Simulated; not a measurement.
Elements on the sites of an ideal hcp lattice, at a guessed lattice constant:

```xyz
20
Lattice="4.4590 -2.5744 -4.7563 4.4590 -2.5744 4.7563 -1.4863 -7.7233 0.0000" Properties=species:S:1:pos:R:3 pbc="T T T"
Ti    5.9454   -8.5814    1.1891
Ti    1.4864   -0.8582    1.1891
Ti    5.9454   -3.4326    1.1891
Ti    2.9727   -6.8651    3.5672
Ti    5.9454   -6.8651   -1.1891
Ti    2.9727   -6.8651   -1.1891
Ti    1.4863   -4.2907   -1.1891
Ti    4.4590   -4.2907    3.5672
Ti    7.4317   -4.2907   -1.1891
Ti    4.4590   -4.2907   -1.1891
Ga    1.4864   -6.0070    1.1891
Ga    4.4591   -6.0070   -3.5672
Ga    4.4591   -6.0070    1.1891
Ga    2.9727   -3.4326    1.1891
Ga    2.9727   -8.5814   -3.5672
Ga    7.4318   -6.0070    1.1891
Ga    2.9727   -8.5814    1.1891
Ga    4.4590   -9.4396   -1.1891
Ga    2.9727   -1.7163   -1.1891
Ga    0.0000   -6.8651   -1.1891
```

Cell and atoms were relaxed without symmetry on coarser meshes and computed once more. Theory: DFT PBE, scalar-relativistic, plane waves, PAW.

Plane waves to 420 eV, a k mesh through Γ of 5×6×5 on the computed 20-atom cell and Gaussian smearing (0.10 eV); no spin polarisation.

The relaxation ran on 2×2×2 (shifted) and then 3×3×3 k points with a smearing of 0.1 eV, from sites shaken by 0.02 Å.

Q: What does the relaxation give?

A: A volume of 16.34 Å³/atom and no gap on the mesh. It lies 0.32 eV/atom below the elements' standard states (static lattices, no corrections for gases). The atoms leave their sites by 0.21 Å (root mean square) and 0.31 Å at most, and the cell stretches by up to 6.6 % at fixed volume.

```yaml
crystal:
  lattice:
    - [4.42427, -2.73766, -4.45415]
    - [4.40379, -2.79370, 4.46583]
    - [-1.08251, -7.62352, 0.04908]
  atoms:
    - { symbol: Ti, position: [0.63670, 0.88586, 0.58382] }
    - { symbol: Ti, position: [0.08748, 0.30267, 0.98142] }
    - { symbol: Ti, position: [0.52984, 0.83682, 0.98744] }
    - { symbol: Ti, position: [0.06352, 0.78190, 0.61920] }
    - { symbol: Ti, position: [0.84778, 0.58258, 0.40220] }
    - { symbol: Ti, position: [0.52972, 0.29913, 0.63451] }
    - { symbol: Ti, position: [0.34340, 0.09776, 0.37845] }
    - { symbol: Ti, position: [0.12900, 0.88799, 0.23643] }
    - { symbol: Ti, position: [0.95520, 0.71210, 0.00983] }
    - { symbol: Ti, position: [0.64337, 0.39071, 0.22892] }
    - { symbol: Ga, position: [0.16414, 0.40366, 0.56105] }
    - { symbol: Ga, position: [0.93205, 0.18032, 0.40186] }
    - { symbol: Ga, position: [0.45568, 0.69983, 0.38939] }
    - { symbol: Ga, position: [0.24911, 0.50614, 0.18637] }
    - { symbol: Ga, position: [0.83976, 0.09211, 0.78689] }
    - { symbol: Ga, position: [0.74716, 0.99266, 0.19441] }
    - { symbol: Ga, position: [0.35832, 0.60686, 0.80837] }
    - { symbol: Ga, position: [0.76706, 0.51885, 0.82409] }
    - { symbol: Ga, position: [0.47798, 0.22539, 0.01120] }
    - { symbol: Ga, position: [0.24645, 0.00735, 0.78047] }
```

Cost: 2 runs of about 5.4 core-minutes in all (earlier runs that led there not counted), on AMD EPYC 9R45 (Zen 5) (shared hosts).